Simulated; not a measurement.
TiBr2, one cell by several methods

```
Ti Br
1.0
     6.49447    0.00000    0.00000
     0.00000    6.49447    0.00000
     0.00000    0.00000    3.47699
Ti Br
2 4
Direct
  0.00000 0.00000 0.00000
  0.50000 0.50000 0.50000
  0.28704 0.28704 0.00000
  0.71296 0.71296 0.00000
  0.78704 0.21296 0.50000
  0.21296 0.78704 0.50000
```

Atom numbers follow the list: Ti1, Ti2, Br3, Br4, Br5, Br6.

The structure comes from a relaxation in the same program, started in the rutile type, and has space group P4_2/mnm. Whether it is a known phase or the ground state wasn't checked.

All numbers are computed: DFT, PBE, PAW with the program's default frozen-core files, scalar-relativistic; DFT, PBE, all-electron LAPW, scalar-relativistic.

For PAW: a Γ-centred 5×5×8 k mesh, Fermi–Dirac smearing of 0.03 eV, cutoff 420 eV, no spin polarisation. LAPW targets a basis error of 0.5 meV/atom. The runs share mesh, smearing and spin set-up. Plane-wave (PAW) pressures include the program's estimate of the Pulay term.

Stress and pressure are positive in compression.

Levels count from the Fermi level.

PAW results:

```tsv
quantity	PAW
pressure (GPa)	0.00
highest filled level at Γ (eV)	-0.167
lowest empty level at Γ (eV)	0.299
highest filled level at M (eV)	-0.918
lowest empty level at M (eV)	0.311
highest filled level at X (eV)	-0.647
lowest empty level at X (eV)	0.508
```

**Question.** What does LAPW (all electrons) give for the same quantities?

**Answer.** 
```json
{"quantity": "pressure (GPa)", "LAPW": "0.00"}
{"quantity": "highest filled level at Γ (eV)", "LAPW": "-0.166"}
{"quantity": "lowest empty level at Γ (eV)", "LAPW": "0.299"}
{"quantity": "highest filled level at M (eV)", "LAPW": "-0.917"}
{"quantity": "lowest empty level at M (eV)", "LAPW": "0.311"}
{"quantity": "highest filled level at X (eV)", "LAPW": "-0.647"}
{"quantity": "lowest empty level at X (eV)", "LAPW": "0.508"}
```

Of two timed runs behind this (inputs of 6 atoms), the shorter needed 30 s of wall time and the longer 2 min, on 2 threads of Arm Neoverse V1. Launch command: `dft run input.yaml --threads 2 --pin off --max-ram 5120MiB --backend cpu --events-out ev --progress --plain --runs-dir out`. The hosts were shared with other jobs. The program was a development build.
